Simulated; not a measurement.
# SiSn5, before and after

This trial cell of SiSn5 was written down by chemical analogy (P-3m1, No. 164). Its size is a guess.

start:

Space group P-3m1 (No. 164). a = 4.500 Å, b = 4.500 Å, c = 22.000 Å, α = 90.00°, β = 90.00°, γ = 120.00°
| atom | site | symmetry | x | y | z |
| --- | --- | --- | --- | --- | --- |
| Si | 2d | 3m. | 0.3333 | 0.6667 | 0.0208 |
| Sn | 2d | 3m. | 0.3333 | 0.6667 | 0.1458 |
| Sn | 2c | 3m. | 0.0000 | 0.0000 | 0.8125 |
| Sn | 2c | 3m. | 0.0000 | 0.0000 | 0.6875 |
| Sn | 2d | 3m. | 0.6667 | 0.3333 | 0.3542 |
| Sn | 2d | 3m. | 0.6667 | 0.3333 | 0.4792 |

These are results of an electronic-structure code, DFT PBE, scalar-relativistic, plane waves, PAW, not measurements. Cutoff 420 eV, Gaussian smearing, Γ-centred meshes. Cell and atoms relax first on a coarse mesh, the cell is then made exact in the group found at 0.06 to 0.08 Å, and last on a converged mesh; the steps can't lower the symmetry of their start. No spin polarisation.

end:

Space group P-3m1 (No. 164). a = 4.568 Å, b = 4.568 Å, c = 22.503 Å, α = 90.00°, β = 90.00°, γ = 120.00°
```csv
atom,site,symmetry,x,y,z
Si,2d,3m.,0.3333,0.6667,0.0128
Sn,2d,3m.,0.3333,0.6667,0.1299
Sn,2c,3m.,0.0000,0.0000,0.8240
Sn,2c,3m.,0.0000,0.0000,0.6968
Sn,2d,3m.,0.6667,0.3333,0.3495
Sn,2d,3m.,0.6667,0.3333,0.4769
```

The symmetry stays P-3m1 (No. 164). The volume per atom grows by 5.4 %, from 32.2 to 33.9 Å³. The shortest distance goes from 2.75 Å (Si–Sn and Sn–Sn) to 2.64 Å (Si–Sn).

```yaml
Volume_per_atom: 33.89 Å³
Density: 5.08 g/cm³
Energy_over_the_elements: +0.12 eV/atom
Gap_on_the_12×12×2_mesh_of_the_12-atom_cell: 0 eV (the bands overlap slightly)
```

Energies over the elements count from the elements' standard structures at the same level, with no fitted energy shifts. The references include grey tin. A positive value: parting into the elements would lower its energy.

The last run used Gaussian smearing of 0.10 eV. The zero gap may come from the functional, which often closes small gaps. A later test with randomly moved atoms came back to the same energy, though modes that don't fit the test's cell weren't probed.

Of two of the runs behind this (PBE cell relaxation; inputs of 12 atoms), the shorter needed 15 s of wall time and the longer 2.1 min, on one thread of AMD EPYC 9R45 (Zen 5). Launch command: `dft run input.yaml --threads 1 --pin off --max-ram 2560MiB --backend cpu --events-out ev --progress --plain --runs-dir out`. The hosts were shared, and the program was a development build.
